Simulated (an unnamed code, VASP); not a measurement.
# TePb (honeycomb PbTe, 1 layer) in two plane-wave programs

Wanted: the spread between two codes on one cell, functional and k mesh. Of the first pair: The structure shown is the start of the unnamed-code relaxation below; VASP solves that cell, so the two are compared at the walk's first step.

Method: plane waves, with VASP 6.6.1 beside it; PBE, in the unnamed code.

**1. The starting structure**

The cell holds 2 atoms: 1 Te and 1 Pb. Its edges and angles: a = 4.290 Å, b = 4.290 Å, c = 16.700 Å, α = 90.0°, β = 90.0°, γ = 120.0°. Vacuum lies along c.

**2. The unnamed code: relaxation, PBE**

The unnamed code runs on its default PAW (the set named soft_2) files.

The two programs are compared at the cell with which this relaxation starts, whose forces are those of its first step.

Contents of input.yaml:

```yaml
crystal:
  lattice:
    - [4.29, 0.0, 0.0]
    - [-2.145, 3.7152489822, 0.0]
    - [0.0, 0.0, 16.7]
  atoms:
    - { symbol: Te, position: [0.6666666667, 0.3333333333, 0.4491017964] }
    - { symbol: Pb, position: [0.3333333333, 0.6666666667, 0.5508982036] }
kpoints:
  mp_grid: { grid: [6, 6, 1] }
hamiltonian:
  xc: pbe
scf:
  occupations: { method: fermi_dirac, width: 0.05 }
  convergence: { dr2_threshold: 1.0e-08 }
efield:
  axis: 3
  dipole_correction: true
  ramp_position: 0.97
  ramp_width: 0.04
relax:
  f_tol: 0.01
  cell: { fix: [c, alpha, beta] }
output:
  write_potential: true
  write_density: true
  volumetric_format: npy
```

On the command line:

```console
> dft run input.yaml --threads 2 --pin off --max-ram 4096MiB --backend cpu --events-out ev --progress --plain --runs-dir out
```

Numbers of over 12 decimals in the logs are rounded to 6 here.

The program printed:

```text
Warning: relax.cell: scf.convergence.dr2_threshold = 1e-8 eV is looser than the 2e-10 eV advised for a relaxation that steers and ends on the stress (1e-10 eV for each atom of the cell: 2). What an SCF threshold leaves in a stress goes as its square root, and in the free energy as the threshold itself, and one threshold admits the most on a small cell: [figures from the program's tests cut] Set scf.convergence.dr2_threshold to 2e-10 eV or tighter. The threshold is an SCF's pass mark: one that does not reach it within its budget of iterations ends unconverged, or closes short of it on a stop that the run arms, and scf.convergence.dr2_threshold's page says what that costs each kind of run
Engine: dft, aarch64-unknown-linux-gnu
Pseudopotentials: kind: paw
Pseudopotential: Te, paw, valence charge 16, recommended cutoff 420 eV (normal), Te.paw
Pseudopotential: Pb, paw, valence charge 14, recommended cutoff 420 eV (normal), Pb.paw
Functional definition: PBE
  parameter kappa = 0.804
  parameter beta = 0.066725
  exchange = pbe_x(kappa = kappa, mu = beta*pi^2/3)
  correlation = pbe_c(beta = beta)
Crystal: 2 atoms, lattice volume = 266.172 Å³
Basis set: ecut = 420 eV, 5173 PW (Γ), exchange–correlation on 60×60×240 points (8 copies of the dense FFT grid, shifted against one another)
Bands: 19, of which v1, the nominal top of the filled ones, is band 15 counted from 1 (14 counted from 0)
Symmetry: 6 space group operations
Space group: P3m1 (ITA 156), of the structure as read, at distance tolerance 6.4e-5 Å
k-points: 7 of 36 (time reversal used)
Non-local potential: Te, projectors of the file, l = 0: 2, l = 1: 2, l = 2: 2, l = 3: 2
Non-local potential: Pb, projectors of the file, l = 0: 2, l = 1: 2, l = 2: 2, l = 3: 2
PAW form: soft (Blöchl's): semilocal exchange-correlation on the pseudo side does not see the compensation charge
PAW one-centre angular grid: Te, 590 points (default); XC on 64 Gauss nodes
PAW one-centre angular grid: Pb, 590 points (default); XC on 64 Gauss nodes
Initial density: superposition of atomic densities (neutral atoms: chi_scale 0, normalization atom), corrected by the library's trained network
Initial wavefunctions: pseudopotential atomic-orbital guess
Functional: x = pbe(κ = 0.804, μ = 0.219515), c = pbe(β = 0.066725)
SCF iter   1: F=—  HF=-18886.764280 eV  |F-HF|=—  |Δ(HF+E_count)|=         —  Δρ=9.58e-4  dr2=6.65e-3  ethr=1.77e-3  p=0.113 e·Å  D=7.66e-2 V/Å  ΔV_dip=-1.28 eV  dr2_dipole=3.19e-4  V_vac-E_F(+/−)=3.45/4.73 eV  ⟨swp⟩=8.3  Hψ=812  notcnv=0
efield: sawtooth ramp at fractional position 0.9700 (set: `efield.ramp_position`, or a place that a band, a saddle search or an elastic batch's reference lends), width 0.0400; the density the first Hamiltonian is built on has a dipole p = 0.113 e·Å; the dipole correction subtracts the counter field D = 7.66e-2 V/Å, which shifts the + side's vacuum level by -1.28 eV against the − side's; the planar-averaged density in the ramp window peaks in size at 1.0e-5 e/Å³
preconditioner: auto → Resta (q_TF=auto, 1.896 Å⁻¹)  ε∞=1.5  [insulator: Δε(μ)=1.633 eV  Ē_g=13.980 eV  σ=0.050 eV  W_gap=1.00  n_scr=40 (ndim 8)  ℏωp=10.2 eV  f_vac=0.665  D(μ)=0.00/eV (n_scr^D=0)  ε∞_Penn≈1.5  vacuum switching on, ρ_ref=1.4e-2 e/Å³]
SCF iter   2: F=—  HF=-18886.765997 eV  |F-HF|=—  |Δ(HF+E_count)|=   1.72e-3  Δρ=6.63e-4  dr2=9.36e-3  ethr=2.22e-5  p=0.103 e·Å  D=6.99e-2 V/Å  ΔV_dip=-1.17 eV  dr2_dipole=3.02e-3  V_vac-E_F(+/−)=3.50/4.67 eV  ⟨swp⟩=2.7  Hψ=308  notcnv=0
SCF iter   3: F=—  HF=-18886.765442 eV  |F-HF|=—  |Δ(HF+E_count)|=   5.54e-4  Δρ=4.43e-4  dr2=3.10e-3  ethr=2.22e-5  p=0.120 e·Å  D=8.16e-2 V/Å  ΔV_dip=-1.36 eV  dr2_dipole=6.33e-4  V_vac-E_F(+/−)=3.40/4.76 eV  ⟨swp⟩=2.4  Hψ=180  notcnv=0
SCF iter   4: F=—  HF=-18886.765638 eV  |F-HF|=—  |Δ(HF+E_count)|=   1.96e-4  Δρ=1.87e-4  dr2=3.65e-4  ethr=1.03e-5  p=0.118 e·Å  D=8.02e-2 V/Å  ΔV_dip=-1.34 eV  dr2_dipole=5.50e-5  V_vac-E_F(+/−)=3.42/4.76 eV  ⟨swp⟩=2.0  Hψ=169  notcnv=0
SCF iter   5: F=—  HF=-18886.765793 eV  |F-HF|=—  |Δ(HF+E_count)|=   1.55e-4  Δρ=5.43e-5  dr2=2.73e-5  ethr=1.22e-6  p=0.118 e·Å  D=8.02e-2 V/Å  ΔV_dip=-1.34 eV  dr2_dipole=4.55e-6  V_vac-E_F(+/−)=3.43/4.76 eV  ⟨swp⟩=2.0  Hψ=172  notcnv=0
SCF iter   6: F=—  HF=-18886.765794 eV  |F-HF|=—  |Δ(HF+E_count)|=   4.65e-7  Δρ=8.84e-6  dr2=3.24e-7  ethr=9.09e-8  p=0.118 e·Å  D=8.00e-2 V/Å  ΔV_dip=-1.34 eV  dr2_dipole=4.53e-9  V_vac-E_F(+/−)=3.43/4.77 eV  ⟨swp⟩=2.0  Hψ=155  notcnv=0
[...]
SCF iter   5: F=—  HF=-18886.768283 eV  |F-HF|=—  |Δ(HF+E_count)|=   8.22e-5  Δρ=5.97e-6  dr2=7.24e-8  ethr=7.53e-9  p=0.125 e·Å  D=8.30e-2 V/Å  ΔV_dip=-1.39 eV  dr2_dipole=5.16e-10  V_vac-E_F(+/−)=3.49/4.88 eV  ⟨swp⟩=2.0  Hψ=168  notcnv=0
SCF iter   6: F=-18886.768283 eV  HF=-18886.768283 eV  |F-HF|=1.51e-9  |Δ(HF+E_count)|=   2.98e-8  Δρ=1.01e-6  dr2=4.36e-9  ethr=3.33e-11  p=0.125 e·Å  D=8.30e-2 V/Å  ΔV_dip=-1.39 eV  dr2_dipole=1.34e-11  V_vac-E_F(+/−)=3.49/4.88 eV  ⟨swp⟩=7.1  Hψ=891  notcnv=0
SCF 4 converged in 6 iterations: F = -18886.768283 eV  dr2 = 4.36e-9
relax step   4: F+E_penalty+E_count = -18886.76828339 eV  Δ(F+E_penalty+E_count) = -4.274e-4 eV  max|allowed force component| = 8.583e-3 eV/Å  Δτ_max = 0.0073 Å  P = -0.010 GPa  Ω = 272.416 Å³  energy of the carried Pulay correction = -2.148e-4 eV  fix = [c, alpha, beta]  reactions: c -0.008 GPa  (6 SCF iters, accepted)
Initial wavefunctions: pseudopotential atomic-orbital guess (no wavefunctions were taken with the density)
iter 1 solved again at ethr=5.42e-7 eV; its pass at ethr=3.10e-3 eV (dr2=1.62e-4 eV) is discarded
SCF iter   1: F=—  HF=-18886.766451 eV  |F-HF|=—  |Δ(HF+E_count)|=         —  Δρ=8.26e-5  dr2=6.60e-7  ethr=5.42e-7  p=0.125 e·Å  D=8.30e-2 V/Å  ΔV_dip=-1.39 eV  dr2_dipole=5.18e-8  V_vac-E_F(+/−)=3.49/4.88 eV  ⟨swp⟩=3.7  Hψ=1156  notcnv=0
efield: sawtooth ramp at fractional position 0.9700 (set: `efield.ramp_position`, or a place that a band, a saddle search or an elastic batch's reference lends), width 0.0400; the density the first Hamiltonian is built on has a dipole p = 0.125 e·Å; the dipole correction subtracts the counter field D = 8.30e-2 V/Å, which shifts the + side's vacuum level by -1.39 eV against the − side's; the planar-averaged density in the ramp window peaks in size at 3.0e-6 e/Å³
preconditioner: auto → Resta (q_TF=auto, 1.889 Å⁻¹)  ε∞=1.5  [insulator: Δε(μ)=1.605 eV  Ē_g=13.883 eV  σ=0.050 eV  W_gap=1.00  n_scr=40 (ndim 8)  ℏωp=10.1 eV  f_vac=0.666  D(μ)=0.00/eV (n_scr^D=0)  ε∞_Penn≈1.5  vacuum switching on, ρ_ref=1.4e-2 e/Å³]
SCF iter   2: F=—  HF=-18886.767807 eV  |F-HF|=—  |Δ(HF+E_count)|=   1.36e-3  Δρ=4.15e-5  dr2=6.24e-7  ethr=2.20e-9  p=0.125 e·Å  D=8.29e-2 V/Å  ΔV_dip=-1.38 eV  dr2_dipole=1.62e-7  V_vac-E_F(+/−)=3.49/4.88 eV  ⟨swp⟩=3.0  Hψ=278  notcnv=0
SCF iter   3: F=—  HF=-18886.768220 eV  |F-HF|=—  |Δ(HF+E_count)|=   4.13e-4  Δρ=2.42e-5  dr2=1.07e-6  ethr=2.08e-9  p=0.125 e·Å  D=8.30e-2 V/Å  ΔV_dip=-1.39 eV  dr2_dipole=2.49e-7  V_vac-E_F(+/−)=3.49/4.88 eV  ⟨swp⟩=3.6  Hψ=221  notcnv=0
SCF iter   4: F=—  HF=-18886.768404 eV  |F-HF|=—  |Δ(HF+E_count)|=   1.83e-4  Δρ=1.21e-5  dr2=2.60e-8  ethr=2.08e-9  p=0.125 e·Å  D=8.30e-2 V/Å  ΔV_dip=-1.39 eV  dr2_dipole=3.54e-9  V_vac-E_F(+/−)=3.49/4.88 eV  ⟨swp⟩=2.1  Hψ=157  notcnv=0
SCF iter   5: F=-18886.768500 eV  HF=-18886.768499 eV  |F-HF|=1.82e-6  |Δ(HF+E_count)|=   9.50e-5  Δρ=1.10e-6  dr2=8.35e-10  ethr=3.33e-11  p=0.125 e·Å  D=8.30e-2 V/Å  ΔV_dip=-1.39 eV  dr2_dipole=3.56e-13  V_vac-E_F(+/−)=3.49/4.88 eV  ⟨swp⟩=15.3  Hψ=1015  notcnv=0
SCF 5 converged in 5 iterations: F = -18886.768500 eV  dr2 = 8.35e-10
relax step   5: F+E_penalty+E_count = -18886.76850044 eV  Δ(F+E_penalty+E_count) = -2.170e-4 eV  max|allowed force component| = 8.650e-3 eV/Å  Δτ_max = 0.0000 Å  P = -0.010 GPa  Ω = 272.416 Å³  fix = [c, alpha, beta]  reactions: c -0.009 GPa  stress off target by 1.07e-2 GPa on what of the cell is left free  SCF on the basis re-selected at this cell (its energy is not comparable with the rows above)  (5 SCF iters)
basis re-selected at this cell: Δ(F+E_penalty+E_count) = -2.170e-4 eV, ΔP = -0.000 GPa vs the last step (what re-selecting the basis moved, of the pressure what is left beyond the Pulay correction that the steps carried, after the strain that the cell walked since its last selection, with what the two solves' SCF thresholds leave and, on support functions, any second-order correction that the steps lacked; it is no m [...]
WARN: The output density's exchange-correlation potential varies sharply where the density is thin. Do not read a vacuum level from v_tot or v_xc, or from such a field of the output density. On a cell that repeats whose density bears no net charge and no dipole along the vacuum's axis use v_es (v_loc + v_h of the components); under efield.dipole_correction with no amplitude use v_es + v_field, which holds any externa [...]
SCF converged after 5 iterations
Free energy (F): -18886.768500 eV
Harris-Foulkes:  -18886.768499 eV  (|F-HF|=1.82e-6)
Internal energy: -18886.768500 eV  (E = F + TS)
E sigma→0 (E₀):  -18886.768500 eV
Entropy (-TS):   -0.000000 eV (-0.000 meV/atom)
Fermi energy:    -0.921998 eV
Dipole field:    D = 0.083003 V/Å  (p = 0.124958 e·Å, saw-weighted, corrected)
Work function:   Φ+ = 3.4889 eV   Φ− = 4.8751 eV
Levels:          The Fermi level and band energies are counted from a zero that moves with the ramp; work functions are not
--- Per-component energies (eV) ---
  E_band       = -611.763070
  E_kinetic    = 468.003638
  E_local      = -11373.940590  (includes V_loc(G=0)·N_el)
  E_nonlocal   = 39.595646
  E_hartree    = 5602.380642
  E_xc         = -343.889610
  E_vxc        = -234.883852  (∫ρ·V_xc dr)
  E_paw        = -15068.088274  (= ΣΔE_a)
  E_vpaw       = -715.033285  (= ΣTr[D̂ρ^β])
  E_aug_tail   = -0.000145  (compensation charges beyond the density's cutoff)
  E_efield     = 0.005186  (sawtooth field / dipole correction)
  E_vefield    = -0.265840  (∫n·V_field dr)
  E_ewald      = 1789.165006
  E_smearing   = -0.000000  (= −TS)
  E_closure    = -0.000000  (closes the sum)
  Σ components = -18886.768500   (vs F -18886.768500, Δ=0.00e0)
--- Forces (eV/Å), atoms counted from 1 ---
  atom   1  Te     0.00000000     0.00000000     0.00865413
  atom   2  Pb     0.00000000    -0.00000000    -0.00864661
  max |Σ_I F_I| component: 7.52e-6 eV/Å
--- Stress (GPa, compression-positive) ---
       -0.010673      -0.000000       0.000000
       -0.000000      -0.010673       0.000000
        0.000000       0.000000      -0.008635
  P = ⅓ Tr σ = -0.0100 GPa (-0.100 kbar)
--- Band table (eV; the first three rows and the last of 7) ---
  k-point 0: bands = [... 11 lower, -8.2283, -1.9840, -1.7464, -1.7464, -0.1389, 1.9222, 1.9222, 2.4516]
  k-point 1: bands = [... 11 lower, -8.3036, -2.9801, -2.0769, -1.8998, 0.3439, 1.6737, 2.1715, 2.8067]
  k-point 2: bands = [... 11 lower, -8.6904, -3.9179, -2.5923, -2.2804, 0.1385, 1.7730, 2.3361, 3.4843]
  k-point 6: bands = [... 11 lower, -9.2197, -4.2680, -3.2321, -2.8428, 0.4985, 1.9080, 2.2745, 5.0415]
--- Relaxed structure (4 steps of the walk, 4 accepted, 1 SCFs on fresh bases) ---
  F+E_penalty+E_count = -18886.76850044 eV   max|allowed force component| = 8.650e-3 eV/Å   (the final SCF, on the basis selected at the relaxed cell)
  cell:  # Å, volume = 272.4156 Å³
    - [4.340027, 0.0, 0]
    - [-2.170013, 3.758574, 0]
    - [0, 0, 16.7]
  atoms:
    - { symbol: Te, position: [0.666667, 0.333333, 0.449632] }
    - { symbol: Pb, position: [0.333333, 0.666667, 0.550368] }
```

Elapsed: 6.9 s, on 2 threads of Arm Neoverse V2, shared host; peak memory 0.44 GiB.

**3. VASP: single point, PBE, start cell, pair 1**

The same cell, functional, mesh and smearing now go to VASP, with its own data sets.

Lines of VASP's logs that name or quote its potential files are left out.

Contents of INCAR:

```
SYSTEM = TePb
PREC = Accurate
ENCUT = 400
EDIFF = 1E-06
NELM = 120
ISMEAR = -1
SIGMA = 0.05
LREAL = .FALSE.
ALGO = Normal
GGA = PE
NBANDS = 16
LORBIT = 11
LWAVE = .FALSE.
LCHARG = .FALSE.
ISIF = 2
LDIPOL = .TRUE.
IDIPOL = 3
DIPOL = 0.5 0.5 0.5
LVHAR = .TRUE.
LASPH = .TRUE.
GGA_COMPAT = .FALSE.
EFERMI = MIDGAP
NELMDL = -8
```

Contents of POSCAR:

```
TePb
1.0
    4.2900000000      0.0000000000      0.0000000000
   -2.1450000000      3.7152490000      0.0000000000
    0.0000000000      0.0000000000     16.7000000000
Te Pb
1 1
Direct
    0.6666666218      0.3333332436      0.4491017964
    0.3333333782      0.6666667564      0.5508982036
```

Contents of KPOINTS:

```
Automatic mesh
0
Gamma
6 6 1
0 0 0
```

The projector-augmented-wave data sets are Te and Pb_d (PBE family, release 64).

On the command line:

```console
> mpirun -np 1 vasp_std
```

The program printed:

```text
[banner, memory and clock lines left out]
running    1 mpi-ranks, on    1 nodes
 distrk:  each k-point on    1 cores,    1 groups
 distr:  one band on    1 cores,    1 groups

 POSCAR found type information on POSCAR TePb
 POSCAR found :  2 types and       2 ions
 LDA part: xc-table for (Slater+PW92), standard interpolation
 POSCAR, INCAR and KPOINTS ok, starting setup
 FFT: planning ... GRIDC
 FFT: planning ... GRID_SOFT
 FFT: planning ... GRID
 WAVECAR not read
 entering main loop
       N       E                     dE             d eps       ncg     rms          rms(c)
DAV:   1     0.149151420132E+03    0.14915E+03   -0.67904E+03   248   0.751E+02
DAV:   2     0.616369985653E+01   -0.14299E+03   -0.14025E+03   272   0.241E+02
DAV:   3    -0.687163939787E+01   -0.13035E+02   -0.13007E+02   280   0.875E+01
DAV:   4    -0.731491746137E+01   -0.44328E+00   -0.44324E+00   320   0.244E+01
DAV:   5    -0.732247887382E+01   -0.75614E-02   -0.75614E-02   344   0.200E+00
DAV:   6    -0.732257348696E+01   -0.94613E-04   -0.94613E-04   320   0.188E-01
DAV:   7    -0.732257669888E+01   -0.32119E-05   -0.32120E-05   344   0.326E-02
DAV:   8    -0.732257674690E+01   -0.48020E-07   -0.47972E-07   272   0.413E-03    0.388E+00
DAV:   9    -0.711294466153E+01    0.20963E+00   -0.10722E+00   328   0.491E+00    0.280E+00
DAV:  10    -0.710479575641E+01    0.81489E-02   -0.98325E-02   272   0.155E+00    0.109E+00
DAV:  11    -0.710024413122E+01    0.45516E-02   -0.13162E-02   304   0.705E-01    0.303E-01
DAV:  12    -0.709893593415E+01    0.13082E-02   -0.30474E-03   272   0.254E-01    0.863E-02
DAV:  13    -0.709847224497E+01    0.46369E-03   -0.10272E-03   272   0.182E-01    0.422E-02
DAV:  14    -0.709838740777E+01    0.84837E-04   -0.27150E-04   264   0.679E-02    0.267E-02
DAV:  15    -0.709830292719E+01    0.84481E-04   -0.15565E-04   256   0.491E-02    0.189E-02
DAV:  16    -0.709840969557E+01   -0.10677E-03   -0.30022E-05   240   0.239E-02    0.120E-02
DAV:  17    -0.709846685011E+01   -0.57155E-04   -0.15338E-05   224   0.141E-02    0.594E-03
DAV:  18    -0.709850133349E+01   -0.34483E-04   -0.83049E-06   248   0.120E-02    0.509E-03
DAV:  19    -0.709854597299E+01   -0.44640E-04   -0.67692E-06   216   0.597E-03    0.304E-03
DAV:  20    -0.709856708916E+01   -0.21116E-04   -0.99663E-07   224   0.408E-03    0.136E-03
DAV:  21    -0.709858874352E+01   -0.21654E-04   -0.20461E-06   192   0.374E-03    0.670E-04
DAV:  22    -0.709859350864E+01   -0.47651E-05   -0.32550E-07   192   0.128E-03    0.548E-04
DAV:  23    -0.709859620116E+01   -0.26925E-05   -0.30892E-07   192   0.125E-03    0.206E-04
DAV:  24    -0.709859648361E+01   -0.28245E-06   -0.19535E-08   208   0.435E-04
   1 F= -.70985965E+01 E0= -.70985965E+01  d E =-.138761E-07
```

[end of part 1 of 2]

[Lines on the potential files, build, host, timing and source positions are cut from VASP's logs without a mark.]

[Logs are printed without paths, hosts, clocks, repeated set-up lines and the standing remarks that a program may print on its own settings, such as how far it seeks lower states.]

[Hosts, paths, dates, database ids (printed as entryN), source tags and the programs' standing remarks are cut or masked in the printed files.]

[VASP runs that did not converge can be left out without a line of their own.]
